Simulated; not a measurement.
What DFT gives for Rb₂HfI₆

```xyz
9
Lattice="0.0000 5.6944 5.6944 5.6944 0.0000 5.6944 5.6944 5.6944 0.0000" Properties=species:S:1:pos:R:3 pbc="T T T"
I     2.7754    5.6944    5.6944
I     5.6944    2.7754    5.6944
I     8.6133    5.6944    5.6944
I     5.6944    8.6133    5.6944
I     5.6944    5.6944    2.7754
I     5.6944    5.6944    8.6133
Hf    0.0000    0.0000    0.0000
Rb    2.8472    2.8472    2.8472
Rb    8.5416    8.5416    8.5416
```

Level: r2SCAN, no spin polarisation; 500 eV; 4×4×4 Γ-centred mesh; fermi-dirac occupations (width 0.1 eV); the program, fixed geometry.

Problem. Which orbitals make up the band edges?

Solution. Within 0.7 eV of the edges, the states project mainly on I p (99 %) below the gap and on Hf d (74 %) and I p (19 %) above it.

Problem. Where is the largest force?

Solution. The largest is on I6 (and as large on other atoms): 0.67 eV/Å, components (0.00, 0.00, -0.67). It makes 180° with the line to a nearest neighbour, Hf7 at 2.78 Å, pointing away from it.

Problem. What is the formation energy?

Solution. -1.38 eV an atom against the elements' usual phases (free molecules for gases, crystals otherwise, with no correction for O₂ or N₂), so it is bound against them; other compounds may still compete. Relaxing would lower it.

Problem. Is the cell too large or too small?

Solution. The pressure is 2.2 GPa (compression positive), so with the atoms held at these fractions the cell would first expand.

Problem. What is the band gap?

Solution. The gap is 2.42 eV, indirect (the least direct gap found is 2.44 eV).

Origin: a known structure type with other elements, at an estimated volume, so it need not be a known compound. Caveats: no spin-orbit coupling, which can shift this gap by tenths of an eV.

The run behind this (9 atoms in its input) needed 4.1 min on one thread (processor not recorded). The program was a development build.
